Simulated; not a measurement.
A crystal relaxed with r2SCAN in a plane-wave code has space group P-43m (No. 215) and a = 5.914 Å.

| atom | site | x | y | z |
| --- | --- | --- | --- | --- |
| Xx | 1a | 0.0000 | 0.0000 | 0.0000 |
| Se | 4e | 0.2216 | 0.2216 | 0.2216 |
| Hg | 3c | 0.5000 | 0.5000 | 0.0000 |

With r2SCAN the valence top lies at M and the conduction bottom at Γ, 0.31 eV higher; the smallest vertical gap, at Γ, is 0.39 eV. The HSE06 gap is indirect, 0.80 eV (M to Γ), below the direct gap of 0.85 eV at Γ. With PBE the bands overlap by 0.01 eV (counted from 1, band 63 peaks at M and band 64 bottoms out at Γ): no gap. Meshes: r2SCAN 4×4×4, HSE06 4×4×4, PBE 4×4×4.

Question: Which element is Xx?
A. Be
B. Sr
C. Ba
D. Mg

Answer: A. Xx is Be: BeHg₃Se₄ as one 8-atom ordering (P-43m) on the zincblende lattice. Be has 4 Se at 2.27 Å; Se has 1 Be at 2.27 Å and 3 Hg at 2.67 Å; Hg has 4 Se at 2.67 Å.

(Calculated; spin-unpolarised; the phase may be known or hypothetical.)

Spin-orbit coupling is left out; in compounds of Pb, Bi, Tl or Hg it can lower a gap by up to about 1 eV, split its edges or invert the bands.

Gaps or overlaps of about a tenth of an eV are at the limit of these meshes: between the points read a gap can be smaller or closed.

The meshes of the hybrids are coarse, so their gaps aren't converged to the digits shown.

Time and hardware: 5 timed runs behind this (inputs of 8 atoms) took 12 s to 2.4 min of wall time each (median 36 s), on 2 threads of AMD EPYC 7R13 (Zen 3), plus one NVIDIA H100 GPU for one of the runs. The hosts were shared with other jobs. The program was a development build.
